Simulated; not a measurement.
Input

```yaml
crystal:
  lattice:
    - [-1.5772612032, 1.5772612032, 1.5772612032]
    - [1.5772612032, -1.5772612032, 1.5772612032]
    - [1.5772612032, 1.5772612032, -1.5772612032]
  atoms:
    - { symbol: As, position: [0.0, 0.0, 0.0] }
hamiltonian:
  xc: lda
  pseudopotentials:
    kind: paw
    paw:
      As: "pseudopotentials/As.paw"
basis:
  ecutwfc: 420
  fft_grid_basis: typed
kpoints:
  mp_grid: { grid: [15, 15, 15], shift: [0, 0, 0] }
magnetization:
  spin_polarized: false
scf:
  occupations: { method: fermi_dirac, width: 0.1 }
  lower_state_search: "off"
output:
  stress: true
```

Output

```
Warning: the record states the generating functional pbe (its physics header spells it `PBE`), which answers neither for hamiltonian.xc's functional nor for the lda family's — results may be inconsistent (PPs are generated against a specific XC)
Engine: dft, aarch64-unknown-linux-gnu
Pseudopotentials: kind: paw
Pseudopotential: As, paw, valence charge 15, recommended cutoff 420 eV (normal) 
Functional definition: SPW92
  exchange = slater_x
  correlation = pw_c
Crystal: 1 atoms, lattice volume = 15.695 Å³
Basis set: ecut = 420 eV, 321 PW (Γ)
Bands: 12, of which v1, the nominal top of the filled ones, is band 8 counted from 1 (7 counted from 0)
Symmetry: 48 space group operations
Space group: Im-3m (ITA 229), of the structure as read, at distance tolerance 2.5e-5 Å
k-points: 120 of 3375
Non-local potential: As, projectors of the file, l = 0: 2, l = 1: 2, l = 2: 3, l = 3: 1
PAW form: soft (Blöchl's): semilocal exchange-correlation on the pseudo side does not see the compensation charge
PAW frozen core: As, regenerated for the run's functional, and the local potential with it (the file was generated under x = pbe(κ = 0.804, μ = 0.2195149727645171), c = pbe(β = 0.06672455060314922))
PAW one-centre angular grid: As, 590 points (default); XC on 64 Gauss nodes
Initial density: superposition of atomic densities (neutral atoms: chi_scale 0, normalization atom), corrected by the library's trained network
Initial wavefunctions: pseudopotential atomic-orbital guess
Functional: x = slater, c = lda
SCF iter   1: F=—  HF=-4773.192868 eV  |F-HF|=—  |Δ(HF+E_count)|=         —  Δρ=6.68e-3  dr2=4.51e-3  ethr=1.77e-3  ⟨swp⟩=5.1  Hψ=8363  notcnv=0
SCF iter   2: F=—  HF=-4773.190904 eV  |F-HF|=—  |Δ(HF+E_count)|=   1.96e-3  Δρ=2.77e-3  dr2=6.33e-4  ethr=3.00e-5  ⟨swp⟩=1.0  Hψ=2401  notcnv=0
SCF iter   3: F=—  HF=-4773.190587 eV  |F-HF|=—  |Δ(HF+E_count)|=   3.18e-4  Δρ=2.36e-4  dr2=7.05e-6  ethr=4.22e-6  ⟨swp⟩=2.1  Hψ=2082  notcnv=0
SCF iter   4: F=—  HF=-4773.190565 eV  |F-HF|=—  |Δ(HF+E_count)|=   2.12e-5  Δρ=1.05e-4  dr2=5.09e-7  ethr=4.70e-8  ⟨swp⟩=2.0  Hψ=2321  notcnv=0
SCF iter   5: F=—  HF=-4773.190565 eV  |F-HF|=—  |Δ(HF+E_count)|=   5.61e-7  Δρ=2.99e-5  dr2=9.74e-8  ethr=3.39e-9  ⟨swp⟩=2.0  Hψ=2333  notcnv=0
SCF iter   6: F=-4773.190565 eV  HF=-4773.190565 eV  |F-HF|=2.29e-8  |Δ(HF+E_count)|=   1.72e-7  Δρ=7.28e-6  dr2=6.42e-9  ethr=6.49e-10  ⟨swp⟩=4.0  Hψ=4519  notcnv=0
SCF 1 converged in 6 iterations: F = -4773.190565 eV  dr2 = 6.42e-9
SCF converged after 6 iterations
Free energy (F): -4773.190565 eV
Harris-Foulkes:  -4773.190565 eV  (|F-HF|=2.29e-8)
Internal energy: -4773.174718 eV  (E = F + TS)
E sigma→0 (E₀):  -4773.182641 eV
Entropy (-TS):   -0.015847 eV (-15.847 meV/atom)
Fermi energy:    15.729275 eV
--- Per-component energies (eV) ---
  E_band       = -160.924699
  E_kinetic    = 106.329114
  E_local      = -1278.909548  (includes V_loc(G=0)·N_el)
  E_nonlocal   = -665.440792
  E_hartree    = 765.391965
  E_xc         = -80.941260
  E_vxc        = -82.065045  (∫ρ·V_xc dr)
  E_paw        = -1752.802857  (= ΣΔE_a)
  E_vpaw       = 228.373160  (= ΣTr[D̂ρ^β])
  E_aug_tail   = 0.000009  (compensation charges beyond the density's cutoff)
  E_ewald      = -1868.876579
  E_core_change = 2.075230  (= ΣΔE_core)
  E_smearing   = -0.015847  (= −TS)
  E_closure    = -0.000000  (closes the sum)
  Σ components = -4773.190565   (vs F -4773.190565, Δ=0.00e0)
--- Stress (GPa, compression-positive) ---
       16.494218       0.000000       0.000000
       -0.000000      16.494218      -0.000000
       -0.000000      -0.000000      16.494218
  P = ⅓ Tr σ = 16.4942 GPa (164.942 kbar)
```

Cost: the run behind this took 0.79 s (wall time) on 2 threads of Arm Neoverse V1. The host was shared, so the time is rough. The program was a development build.
